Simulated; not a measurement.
Level of theory: DFT PBE, scalar-relativistic, plane waves, PAW. All cells share a 420 eV cutoff and Γ-centred k meshes spaced at most about 0.3 Å⁻¹ (2π included). No spin polarisation.

These are static total energies at zero pressure.

Two relaxed structures of SnGe3O8:

A.

```
Sn Ge O
1.0
     3.21021   -3.25636    0.00000
     3.21021    3.25636    0.00000
     0.00000    0.00000    5.99149
Sn Ge O
1 3 8
Direct
  0.50000 0.50000 0.50000
  0.00000 0.00000 0.75670
  0.00000 0.00000 0.24330
  0.50000 0.50000 0.00000
  0.69905 0.69905 0.76598
  0.69905 0.69905 0.23402
  0.80669 0.19331 0.00000
  0.81871 0.18129 0.50000
  0.30095 0.30095 0.76598
  0.30095 0.30095 0.23402
  0.19331 0.80669 0.00000
  0.18129 0.81871 0.50000
```

B.

```
Sn Ge O
1.0
     3.53082    2.03852    2.67462
    -3.53082    2.03852    2.67462
     0.00000   -4.07704    2.67462
Sn Ge O
1 3 8
Direct
  0.50000 0.50000 0.50000
  0.00000 0.00000 0.50000
  0.00000 0.50000 0.00000
  0.50000 0.00000 0.00000
  0.32591 0.65519 0.86724
  0.65519 0.86724 0.32591
  0.17853 0.17853 0.17853
  0.86724 0.32591 0.65519
  0.67409 0.34481 0.13276
  0.34481 0.13276 0.67409
  0.82147 0.82147 0.82147
  0.13276 0.67409 0.34481
```

Question: Which would you expect to be lower, and how large is the difference?

Answer: A is lower, by 147 meV/atom. A has Sn and Ge ordered on rutile sites, space group Cmmm (No. 65), 10.4 Å³/atom and a gap of 0.88 eV on its mesh; B has Sn and Ge ordered on pyrite sites, space group R-3 (No. 148), 9.6 Å³/atom and a gap of 0.87 eV. Counting O atoms around Ge and Sn (those within 1.25 times the shortest such distance or 1.15 times the sum of covalent radii, 1.27 where that leaves under three; a plus sign parts nearer from farther groups), A has Sn 6, Ge 6 and B has Sn 6+2, Ge 6. The lower one is the more open, so pressure narrows the difference. In A, Sn is surrounded by 6 O at 2.04–2.08 Å; Ge on a site of symmetry mm2 has 6 O at 1.93–1.94 Å; around O on a site of symmetry m lie 2 Ge at 1.90–1.93 Å and 1 Sn at 2.04 Å; 3 more sites not described. In B, Sn is surrounded by 6 O at 2.14 Å and 2 O at 2.58 Å; Ge is surrounded by 4 O at 1.88–1.92 Å and 2 O at 2.04 Å; O on a site of symmetry 1 is surrounded by 2 Ge at 1.88–1.92 Å and 1 Sn at 2.14 Å; 1 more site not described. Both come from invented guesses. Shaken at random and relaxed again, A came back. Shaken at random and relaxed again, B came back. Checks on A: phonons real on a 2×2×1 q mesh, imaginary between its points (to 67i cm⁻¹, which can come from the interpolation).

Kohn–Sham gaps at this level usually fall short of measured ones.
